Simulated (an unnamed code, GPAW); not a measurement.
# Ballistic transport through benzene-1,4-diselenol between two Au chains, from relaxation to T(E), part 2 of 4

How well does benzene-1,4-diselenol between two Au chains conduct once its atoms have relaxed, and how much do cheaper levels lose?

GPAW 26.7.0 and the unnamed code; unnamed-code plane waves; relaxation of the junction with the lead ends held (the session's first sound run).

So far. Step 2 (Relaxation): The relaxation lowered the energy of the cell by 2.03 eV.

## 3. Plane waves, PBE

Plane waves give the reference curve, free of the bias of atom-centred orbitals.

This step: unnamed-code plane waves; Landauer transmission by layers, zero bias (unnamed code).

Input file input.yaml:

```yaml
crystal:
  lattice:
    - [10.8030083123, 0.0, 0.0]
    - [0.0, 11.3437205175, 0.0]
    - [0.0, 0.0, 36.4897956559]
  atoms:
    - { symbol: Au, position: [0.5, 0.5, 0.0356263985] }
    - { symbol: Au, position: [0.5, 0.5, 0.1068791954] }
    - { symbol: Au, position: [0.5, 0.5, 0.1781319923] }
    - { symbol: Au, position: [0.5, 0.5, 0.2493847893] }
    - { symbol: Au, position: [0.4761658401, 0.5944074217, 0.3140059364] }
    - { symbol: Au, position: [0.5080357685, 0.4515160169, 0.3681492945] }
    - { symbol: Se, position: [0.5449615028, 0.293825178, 0.4100288833] }
    - { symbol: C, position: [0.5418157311, 0.3183971007, 0.4611919435] }
    - { symbol: H, position: [0.4935868113, 0.5035739749, 0.4660910515] }
    - { symbol: H, position: [0.5904373531, 0.1331475256, 0.4663225921] }
    - { symbol: C, position: [0.5155263185, 0.4229182697, 0.4809685082] }
    - { symbol: C, position: [0.5700098782, 0.2143824307, 0.4811317699] }
    - { symbol: C, position: [0.5173921388, 0.4233489434, 0.5190629618] }
    - { symbol: C, position: [0.5720396246, 0.2148549951, 0.5188493198] }
    - { symbol: H, position: [0.496916842, 0.5043486983, 0.5339415183] }
    - { symbol: H, position: [0.5940576263, 0.133973317, 0.5336423291] }
    - { symbol: C, position: [0.5458559691, 0.3193288226, 0.5388174014] }
    - { symbol: Se, position: [0.5561857321, 0.2963151659, 0.589973463] }
    - { symbol: Au, position: [0.5098134255, 0.4518543423, 0.631825142] }
    - { symbol: Au, position: [0.4619536315, 0.5903339071, 0.6860494136] }
    - { symbol: Au, position: [0.5, 0.5, 0.7506152107] }
    - { symbol: Au, position: [0.5, 0.5, 0.8218680077] }
    - { symbol: Au, position: [0.5, 0.5, 0.8931208046] }
    - { symbol: Au, position: [0.5, 0.5, 0.9643736015] }
kpoints:
  mp_grid: { grid: [1, 1, 2] }
hamiltonian:
  xc: pbe
scf:
  occupations: { method: fermi_dirac, width: 0.1 }
output:
  transmission:
    leads: [[0, 1]]
    e_range: [-2, 2]
    de: 0.025
    kmesh: [1, 1]
    reduced_basis: true
  write_potential: true
  write_density: true
  volumetric_format: npy
  elf: true
```

The run is started by

```
$ dft run input.yaml --threads 4 --pin off --max-ram 8192MiB --backend cpu --events-out ev --progress --plain --runs-dir out
```

Numbers of over 12 decimals in the logs are rounded to 6 here.

The log of the run:

```text
[...]
Crystal: 24 atoms, lattice volume = 4471.690 Å³
Basis set: ecut = 420 eV, 87277 PW (Γ)
Bands: 173, of which v1, the nominal top of the filled ones, is band 144 counted from 1 (143 counted from 0)
Symmetry: 1 space group operations
[...]
k-points: 2
[...]
SCF iter   1: F=—  HF=-170282.876580 eV  |F-HF|=—  |Δ(HF+E_count)|=         —  Δρ=4.86e-3  dr2=9.68e0  ethr=1.77e-3  ⟨swp⟩=8.5  Hψ=1506  notcnv=0  defer=13
[...]
SCF iter  14: F=-170282.076911 eV  HF=-170282.076911 eV  |F-HF|=1.39e-7  |Δ(HF+E_count)|=   5.28e-7  Δρ=6.41e-7  dr2=2.72e-8  ethr=3.47e-11  ⟨swp⟩=19.0  Hψ=1708  notcnv=0
SCF 1 converged in 14 iterations: F = -170282.076911 eV  dr2 = 2.72e-8
[...]
transmission: 6 of 59 steps passed
transmission: 12 of 59 steps passed
[...]
transmission: 59 of 59 steps passed
WARN: The output density's exchange-correlation potential varies sharply where the density is thin. Do not read a vacuum level from v_tot or v_xc, or from such a field of the output density. On a cell that repeats whose density bears no net charge and no dipole along the vacuum's axis use v_es (v_loc + v_h of the components); under efield.dipole_correction with no amplitude use v_es + v_field, which holds any externa [...]
SCF converged after 14 iterations
Free energy (F): -170282.076911 eV
[...]
Internal energy: -170281.621000 eV  (E = F + TS)
E sigma→0 (E₀):  -170281.848956 eV
Entropy (-TS):   -0.455911 eV (-18.996 meV/atom)
Fermi energy:    -4.418391 eV
[...]
--- Band table (eV) ---
  k-point 0: bands = [... 140 lower, -4.7496, -4.6743, -4.6316, -4.5819, -4.3642, -4.1221, -3.2522, -2.2671, ... 25 higher]
  k-point 1: bands = [... 140 lower, -4.7475, -4.6733, -4.6275, -4.5775, -4.3645, -4.1311, -3.2411, -2.2959, ... 25 higher]
--- Transmission ---
  basis      : 1069 plane waves across, 59 finite elements along
  points     : 1, standing for a mesh of 1 x 1
  filling    : by the input's occupations and mesh, since the crystals that have channels conduct as metals do. If one of these is a semiconductor, that mesh has misplaced its level
  energies   : 161 from -2.000000 to 2.000000 eV about the Fermi level, 0.025000 eV apart; the leads are filled to 0.000000 eV, and channels, transmission and decay are at 0.000000 eV
  crystal 0  : Au1, at the sites [0, 1], period 2.6000 Å, over 20.80 Å; its Hamiltonian steps by up to 67.6 meV: too much for a lead, lay more layers or, if its atoms are ordered, name the step of that order
    offset         : up to 0.0000 Å between an atom of the period and one for which it stands
    filled         : 97.9 meV over the level at which it is neutral
    channels       : 1.000000e0 a spin
    conductance    : 6.4898e13 S/m² at 300 K; may be off by some 0.0 % by where its bands' edges are placed, 70.1 % from the distance to neutral
  junction   : crystal 0 to crystal 0, 0.70 to 34.59 Å
    transmission   : 6.201091e-4 a spin
    conductance    : 1.0055e11 S/m² at 300 K (1.0059e11 on every other energy)
    error estimate : 0.0 % from the energy spacing and 0.0 % from band edges of the leads and from resonances (wavevectors taken as independent; lower de), 235.8 % from the steps of its leads' Hamiltonians or their offsets (lay more layers), 23.7 % from the distance to neutral
    resistance     : 9.9294e0 Ω µm² beyond half of each lead's own
```

Elapsed: 2.8 h, on 4 threads of Arm Neoverse V1, shared host; peak memory 7 GiB.

Reading the cycles: dr2 is the Hartree energy of the density residual (eV), the measure of convergence; HF is the Harris–Foulkes estimate of the energy, which meets the free energy F at convergence.

This step gave:

* free energy: -170282.0769 eV
* lead level: 0 eV from the Fermi level
* transmission at the Fermi level (one spin): 6.20e-4
* open channels of the lead at the Fermi level (one spin): 1
* step of the potential along the lead: 67.6 meV
* offset of the lead: 0 Å
* filling of the lead less its bulk value, in size: 97.9 meV
* conductance: 0.001590 G₀

One spin. Transmission, zone mean against energy, zero at the Fermi level:

energy (eV), log10 transmission, zone mean and a bar from the least value:
```
   -2.000       -0.4 ##########################
   -1.800       -0.4 ###########################
   -1.750        0.0 ##############################
   -1.625        0.0 ##############################
   -1.600       -1.1 #####################
   -1.400       -1.2 ####################
   -1.300       -0.3 ############################
   -1.200       -1.3 ###################
   -1.100       -0.3 ###########################
   -1.000       -1.3 ###################
   -0.800       -1.2 ####################
   -0.725        0.0 ##############################
   -0.600       -1.8 ###############
   -0.400       -2.4 ##########
   -0.200       -2.6 ########
    0.000       -3.2 ###
    0.200       -3.3 ##
    0.400       -3.5 #
    0.600       -3.5 
    0.800       -3.6 
    1.000       -3.6 
    1.200       -3.5 #
    1.400       -3.4 #
    1.600       -3.3 ###
    1.800       -3.1 ####
    2.000       -2.8 #######
```

One spin. Open channels, zone mean against energy, zero at the Fermi level:

```
energy (eV)  open channels, zone mean
     -2.000                         3
     -1.800                         3
     -1.600                         3
     -1.400                         5
     -1.200                         5
     -1.000                         6
     -0.800                         4
     -0.600                         4
     -0.400                         4
     -0.200                         3
      0.000                         1
      0.200                         1
      0.400                         1
      0.600                         1
      0.800                         1
      1.000                         1
      1.200                         1
      1.400                         1
      1.600                         1
      1.800                         1
      2.000                         1
```

Crystal 0, spin -, k parallel (0, 0); distinct values, listed up to 1.5 1/Å. The Im kz of the slowest decaying states by energy, zero at the Fermi level:

```
energy (eV)  decay 1 (Å⁻¹)  decay 2 (Å⁻¹)  decay 3 (Å⁻¹)  decay 4 (Å⁻¹)
    -2.0000          0.625          0.714          0.714           1.43
    -1.7500          0.535          0.551          0.551           1.40
    -1.5000          0.238          0.423           1.38           1.38
    -1.2500          0.260           1.36           1.36           1.39
    -1.0000           1.33           1.34           1.36           1.44
    -0.7500          0.390          0.390           1.31           1.31
    -0.5000          0.583           1.29           1.29           1.31
    -0.2500          0.701           1.26           1.27           1.29
     0.0000          0.121          0.121          0.247          0.785
     0.2500          0.209          0.209          0.355          0.850
     0.5000          0.262          0.262          0.434          0.903
     0.7500          0.299          0.299          0.496          0.947
     1.0000          0.325          0.325          0.547          0.984
     1.2500          0.345          0.345          0.589           1.02
     1.5000          0.358          0.358          0.624           1.04
     1.7500          0.365          0.365          0.655           1.05
     2.0000          0.367          0.367          0.681           1.03
```

Crystal 0, spin -, k parallel (0, 0). The Re kz of states that move upwards by energy, zero at the Fermi level:

```
energy (eV)  channel 1 (Å⁻¹)  channel 2 (Å⁻¹)  channel 3 (Å⁻¹)  channel 4 (Å⁻¹)  channel 5 (Å⁻¹)  channel 6 (Å⁻¹)
    -2.0000           -0.693           -0.693            0.645                -                -                -
    -1.7500           -0.613           -0.613            0.680                -                -                -
    -1.5000           -0.539           -0.539            0.717                -                -                -
    -1.2500           -0.468           -0.468            0.514            0.514            0.758                -
    -1.0000           -0.397           -0.397            0.215            0.806            0.896            0.896
    -0.7500           -0.324           -0.324            0.401            0.867                -                -
    -0.5000           -0.243           -0.243            0.520            0.955                -                -
    -0.2500           -0.140           -0.140            0.607             1.15                -                -
     0.0000            0.673                -                -                -                -                -
     0.2500            0.723                -                -                -                -                -
     0.5000            0.764                -                -                -                -                -
     0.7500            0.799                -                -                -                -                -
     1.0000            0.829                -                -                -                -                -
     1.2500            0.858                -                -                -                -                -
     1.5000            0.884                -                -                -                -                -
     1.7500            0.909                -                -                -                -                -
     2.0000            0.932                -                -                -                -                -
```

The electrostatic potential energy of an electron (with the applied field's), less the Fermi level, planar mean oscillates, so the rows of the table below give means over windows of 1 Å about each position, cut where the curve ends. Its maxima inside the range that stand out by 2 % of the span (Å: eV): 2.6: 6.09, 5.3: 6.03, 7.7: 5.93, 10.2: 5.58, 12.4: 5.16, 16.1: 4.93, 18.2: 4.59, 20.4: 4.92, 24.1: 5.16, 26.3: 5.58, 28.8: 5.93, 31.2: 6.03, 33.9: 6.09. Its minima: 1.3: 5.03, 3.9: 4.98, 6.6: 4.95, 9.2: 4.72, 11.5: 4.49, 13.6: 4.23, 17.4: 3.46, 19.1: 3.46, 22.9: 4.23, 25.0: 4.49, 27.3: 4.72, 29.9: 4.95, 32.5: 4.98, 35.2: 5.03.

The electrostatic potential energy of an electron (with the applied field's), less the Fermi level, planar mean by z; means over each step:

```csv
z (Å),"electrostatic potential energy of an electron (with the applied field's), less the Fermi level, planar mean (eV)"
0,5.99
1,5.26
2,5.62
3,5.79
4,5.10
5,5.88
6,5.35
7,5.32
8,5.75
9,4.86
10,5.37
11,4.88
12,4.81
13,4.59
14,4.44
15,4.65
16,4.78
17,3.74
18,4.13
19,3.65
20,4.39
21,4.72
22,4.61
23,4.32
24,4.94
25,4.60
26,5.36
27,4.97
28,5.29
29,5.74
30,5.06
31,5.83
32,5.45
33,5.31
34,5.97
35,5.19
36,5.66
```

The valence density, planar mean oscillates, so the rows of the table below give means over windows of 2.48 Å about each position, cut where the curve ends. Its first 14 maxima inside the range that stand out by 2 % of the span (Å: e/Å³): 1.3: 0.140, 3.9: 0.139, 6.6: 0.138, 9.0: 0.139, 11.5: 0.139, 13.4: 0.142, 14.9: 0.157, 17.2: 0.0794, 19.3: 0.0794, 21.6: 0.157, 23.1: 0.142, 25.0: 0.139, 27.4: 0.139, 29.9: 0.138. Its first 14 minima: 2.6: 0.0102, 5.3: 0.00999, 7.7: 0.0104, 10.2: 0.0139, 12.4: 0.0255, 14.3: 0.0437, 15.9: 0.0182, 18.2: 0.0441, 20.6: 0.0182, 22.2: 0.0437, 24.1: 0.0254, 26.3: 0.0139, 28.8: 0.0104, 31.2: 0.00999.

Valence density, planar mean against z; means over each step:

| z (Å) | valence density, planar mean (e/Å³) |
| --- | --- |
| 1.24 | 0.0621 |
| 3.72 | 0.0619 |
| 6.20 | 0.0620 |
| 8.68 | 0.0618 |
| 11.16 | 0.0647 |
| 13.64 | 0.0841 |
| 16.12 | 0.0573 |
| 18.60 | 0.0592 |
| 21.08 | 0.0608 |
| 23.56 | 0.0797 |
| 26.04 | 0.0690 |
| 28.52 | 0.0565 |
| 31.00 | 0.0573 |
| 33.48 | 0.0583 |
| 35.96 | 0.0801 |

Electrostatic potential energy in the cb plane at fractional x = 0.500, with atoms of Au and H and C within 0.2 Å of it. With pseudopotentials it is smooth inside the atoms' cores, unlike the true potential.

Ten even steps from '0' (-48 eV) to '9' (1 eV), each cell a mean:
```
99999999999999999999999999999999999999999999
99999999999999999999999999999999999999999999
99999999999999999999999999999999999999999999
99999999999999999999999999999999999999999999
99999999999999999999999999999999999999999999
99999999999999999999999999999999999999999999
99999999999999999999999999999999999999999999
66789999999999999999999999999999999998788999
00269999999999999999999999999999999862126899
00058999999999999999999999999999999840003898
00268888999999988999998899999998888851015873
66786213689999951689983279999985214787678850
99972000279999973347633589999960000589999861
99983000279999982003100589999860000589999986
99997323688889875126412689988875225899999999
99999888755568633678876357865568889999999999
99999998645557622789985247745458999999999999
99999998755558877888888778755568999999999999
99999999876789998778878899987789999999999999
99999999999999998888888999999999999999999999
99999999999999999999999999999999999999999999
99999999999999999999999999999999999999999999
99999999999999999999999999999999999999999999
99999999999999999999999999999999999999999999
```
Columns run along c (16.0 Å, from fractional 0.31 to 0.75 of the cell; values clipped at the 3rd and 97th percentile), rows up along b (11.3 Å). Atoms in or near the plane, at fractional coordinates: Au at (0.37, 0.45), H at (0.47, 0.50), C at (0.48, 0.42), C at (0.52, 0.42), H at (0.53, 0.50), Au at (0.63, 0.45).

ELF in the cb plane at fractional x = 0.500, with atoms of Au and H and C within 0.2 Å of it. It is the smooth field of the valence electrons, not physical close to the nuclei.

Values in units of 1e-1, 13 rows by 16 columns, each cell a mean:
```
0.0 0.0 0.1 0.0 0.0 0.1 0.0 0.0 0.0 0.0 0.0 0.0 0.0 0.0 0.0 0.0
0.0 0.0 0.0 0.0 0.0 0.0 0.0 0.0 0.0 0.0 0.1 0.1 0.0 0.0 0.0 0.0
0.0 0.0 0.0 0.0 0.0 0.0 0.0 0.0 0.0 0.3 0.8 0.7 0.2 0.0 0.0 0.1
0.1 0.0 0.0 0.0 0.0 0.0 0.0 0.0 0.1 0.8 2.4 2.1 0.6 0.4 0.2 0.6
0.6 0.1 1.6 1.1 0.2 2.6 0.1 0.3 0.8 1.6 4.1 4.1 1.7 2.2 1.2 2.1
2.3 0.3 7.8 5.9 2.4 9.4 2.2 1.4 2.8 2.6 4.7 4.8 3.1 4.7 2.6 4.1
3.5 0.7 8.3 7.8 5.4 9.7 2.7 2.3 5.1 4.6 3.0 2.9 3.7 6.4 3.1 5.4
3.9 2.4 4.4 5.1 6.3 6.0 1.5 4.0 4.6 5.2 2.0 1.0 2.8 4.0 2.1 3.7
6.8 6.3 6.6 5.8 3.5 7.0 6.4 7.0 4.5 2.9 1.4 0.2 1.3 1.6 0.8 1.9
7.8 6.7 5.7 6.1 4.4 6.7 5.6 8.0 5.7 0.7 0.3 0.0 0.2 0.3 0.2 0.4
8.2 4.8 2.4 6.3 6.7 4.5 1.8 7.9 5.4 0.3 0.0 0.0 0.0 0.0 0.0 0.0
3.9 1.0 3.3 3.8 2.2 4.7 0.5 2.9 2.3 0.2 0.0 0.0 0.0 0.0 0.0 0.0
0.4 0.1 1.3 0.9 0.2 1.5 0.2 0.2 0.3 0.0 0.0 0.0 0.0 0.0 0.0 0.0
```
Columns run along c (16.0 Å, from fractional 0.39 to 0.83 of the cell), rows up along b (11.3 Å). Atoms in or near the plane, at fractional coordinates: H at (0.47, 0.50), C at (0.48, 0.42), C at (0.52, 0.42), H at (0.53, 0.50), Au at (0.63, 0.45), Au at (0.75, 0.50), Au at (0.82, 0.50).

Valence density in the cb plane at fractional x = 0.500, with atoms of Au and H and C within 0.2 Å of it. It is the smooth field of the valence electrons, not physical close to the nuclei.

Ten steps, logarithmic in the rise over the least value, from '0' (0 e/Å³) to '9' (12 e/Å³), each cell a mean:
```
00000000000000000000000000000000000000000000
00000000000000000000000000000000000000000000
00000000000000000000000000000000000000000000
00000000000000000000000000000000000000000000
00000000000000000000000000000000000000000000
00000000000000000000000000000000000000000000
00000000000000000000000000000000011100000000
10000000000000000000000000000001133321000000
21000000000000000000000000000012467752111110
21100000000000000000000000001112589863233432
33332100000122100122100000123333478753367864
46775210001354322345310001357764344433489986
68997410001355544555310002479986322112479985
68997421101355555554310112479985210001246653
46765332222355555555321223356763100000112221
12333455334455322345433344433321000000000000
00123587544454211244443466431100000000000000
00013576433344322334333455421000000000000000
00002343221233333333211233210000000000000000
00000111100123332322100111100000000000000000
00000000000011111111000000000000000000000000
00000000000000000000000000000000000000000000
00000000000000000000000000000000000000000000
00000000000000000000000000000000000000000000
```
Columns run along c (16.0 Å, from fractional 0.35 to 0.78 of the cell), rows up along b (11.3 Å). Atoms in or near the plane, at fractional coordinates: Au at (0.37, 0.45), H at (0.47, 0.50), C at (0.48, 0.42), C at (0.52, 0.42), H at (0.53, 0.50), Au at (0.63, 0.45), Au at (0.75, 0.50).

The largest of the program's own error estimates on the conductance is 236 %. T at the Fermi level is 6.2e-4; the potential still steps by 67.6 meV from one lead period to the next, more than the program accepts for a lead, so the cell is too short for a firm reference, and the program's own error estimates apply.

(Part 2 of 4 ends here.)

[Logs are printed without paths, hosts, clocks, repeated set-up lines and the standing remarks that a program may print on its own settings, such as how far it seeks lower states.]

[Hosts, paths, dates, database ids (printed as entryN), source tags and the programs' standing remarks are cut or masked in the printed files.]
